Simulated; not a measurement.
Method: DFT PBE, scalar-relativistic, plane waves, PAW. Settings: cutoff 420 eV, Γ-centred meshes spaced at most about 0.3 Å⁻¹, and about 0.25 Å⁻¹ or finer for metals (2π included), Gaussian smearing. No spin polarisation.

All energies are static (0 K, no zero-point motion).

Two forms of La₄TaO were relaxed alike.

A.

Space group Cmmm (No. 65). a = 5.189 Å, b = 6.089 Å, c = 11.567 Å, α = 90.00°, β = 90.00°, γ = 90.00°
| atom | site | symmetry | x | y | z |
| --- | --- | --- | --- | --- | --- |
| La | 4l | mm2 | 0.5000 | 0.0000 | 0.2374 |
| La | 4j | m2m | 0.5000 | 0.7360 | 0.5000 |
| Ta | 2b | mmm | 0.5000 | 0.0000 | 0.0000 |
| O | 2a | mmm | 0.0000 | 0.0000 | 0.0000 |

B.

Space group P-6m2 (No. 187). a = 6.622 Å, b = 6.622 Å, c = 4.954 Å, α = 90.00°, β = 90.00°, γ = 120.00°
```tsv
atom	site	symmetry	x	y	z
La	1a	-6m2	0.0000	0.0000	0.0000
La	3k	mm2	0.3522	0.1761	0.5000
Ta	1e	-6m2	0.6667	0.3333	0.0000
O	1c	-6m2	0.3333	0.6667	0.0000
```

Question: Which form is favoured at zero pressure, and by what margin per atom?

Answer: A is lower, by 136 meV/atom. A has space group Cmmm (No. 65), 30.5 Å³/atom and no gap on its mesh; B has space group P-6m2 (No. 187), 31.4 Å³/atom and no gap. The shortest distance is 2.59 Å (Ta–O) in A and 3.06 Å (La–Ta) in B. Even the lower one lies +0.88 eV/atom against the reference forms of the elements (uncorrected), so neither is stable at this level. In A, La on a site of symmetry mm2 has 1 Ta at 2.75 Å, 2 La at 3.44 Å, 2 O at 3.78 Å, 4 La at 4.00 Å, 2 O at 4.10 Å and 4 La at 4.25 Å; around Ta lie 2 O at 2.59 Å, 2 La at 2.75 Å and 2 O at 3.04 Å; O has 2 Ta at 2.59 Å and 2 Ta at 3.04 Å; 1 more site not described. In B, La on a site of symmetry -6m2 has 6 La at 3.20 Å, 3 O at 3.82 Å and 3 Ta at 3.82 Å; Ta has 6 La at 3.06 Å, 3 O at 3.82 Å and 3 La at 3.82 Å; O has 3 Ta at 3.82 Å, 3 La at 3.82 Å and 12 La at 4.14 Å (long contacts); 1 more site not described. Both come from invented guesses. The lowest form computed isn't among them: it has space group P-3m1 (No. 164), 32.0 Å³/atom and lies 1.20 eV/atom below the best shown.

Spin–orbit coupling, which can matter for Ta, is left out. A magnetic state wasn't ruled out in cells without spin, among them Cmmm, P-6m2. Cells relaxed within their symmetry can be saddle points. Some types were kept out of the candidates beforehand, so the set may lack a known form.
